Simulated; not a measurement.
# CsCl-type TmSb

Computed with an electronic-structure code (plane waves, PAW, 420 eV cutoff): PBEsol, scalar-relativistic, collinear spin, 8×8×8 k-mesh, Gaussian smearing of 0.05 eV. The datasets are the program's generated set soft_2.

```xyz
2
Lattice="3.7464 0.0000 0.0000 0.0000 3.7464 0.0000 0.0000 0.0000 3.7464" Properties=species:S:1:pos:R:3 pbc="T T T"
Tm    0.0000    0.0000    0.0000
Sb    1.8732    1.8732    1.8732
```

This is a trial structure; measured cells of the compound in the Crystallography Open Database are in space group Fm-3m (rock salt).

Magnetic state: ferromagnetic, site spin moments Tm 1.23 μB.

Cell and atoms are those of this level's equilibrium.

Path: Γ–X–M–Γ–R–X | R–M, with Γ = (0.000, 0.000, 0.000), X = (0.000, 0.500, 0.000), M = (0.500, 0.500, 0.000), R = (0.500, 0.500, 0.500) in reciprocal vectors of the calculation's cell.

Problem. Is it a metal or an insulator, and if it has a gap, where are the band edges on this path?

Solution. A metal: bands cross the Fermi level.

Levels between -5 and 3 eV from the Fermi level at the path's named points:
```tsv
point	spin	below E_F (eV)	above E_F (eV)
Γ	up	-1.71 -1.22 -1.22 -1.22 -1.00 -1.00 -1.00	0.13 0.13 0.74 0.74 0.74
Γ	down	-0.38 -0.38 -0.38 -0.36 -0.36 -0.36	0.08 0.12 0.12 0.93 0.93 0.93
X	up	-1.72 -1.13 -1.07 -1.07 -1.06 -0.97 -0.97 -0.25 -0.25	1.09
X	down	-0.43 -0.33 -0.33 -0.26 -0.26 -0.09 -0.02 -0.02	0.06 1.09
M	up	-3.14 -3.14 -1.80 -1.12 -1.12 -1.04 -0.94 -0.93 -0.93 -0.63	2.19 2.84 2.84
M	down	-3.15 -3.15 -0.64 -0.29 -0.29 -0.29 -0.15 -0.08 -0.08	0.01 2.29 2.90 2.90
R	up	-3.64 -3.64 -3.64 -1.64 -1.11 -1.11 -1.11 -0.95 -0.95 -0.95	
R	down	-3.66 -3.66 -3.66 -0.30 -0.30 -0.30 -0.07 -0.07 -0.07	0.15
```

Without a U the open 4f shell is pinned at the Fermi level, an artefact: in the real crystal it splits into occupied and empty levels away from it, and its large orbital moment is missing here. No spin–orbit coupling, a notable omission for heavy elements. The run wasn't fully tested for a lower electronic state. Site moments are of spin, integrated over atomic spheres. In Pr and Tm monopnictides the crystal field often leaves a singlet without magnetic order, which this picture can't give. The run holds 0.8 f electrons more on Tm than the trivalent ion has, so it is between trivalent and divalent here. In such compounds it is trivalent as a rule, so this state is likely an artefact, and the extra f charge swells the ion. No antiparallel order was tried.

The state of the open shells isn't shown to be the lowest, and forces and pressures are less sure for it.

Time and hardware: the run behind this (2 atoms in its input, 2 SCF iterations) took 7.7 s on 4 threads (processor not recorded). Command: `dft run input.yaml --threads 4 --pin off --max-ram 4096MiB --backend cpu --events-out ev --progress --plain --runs-dir out`. The program was a development build.
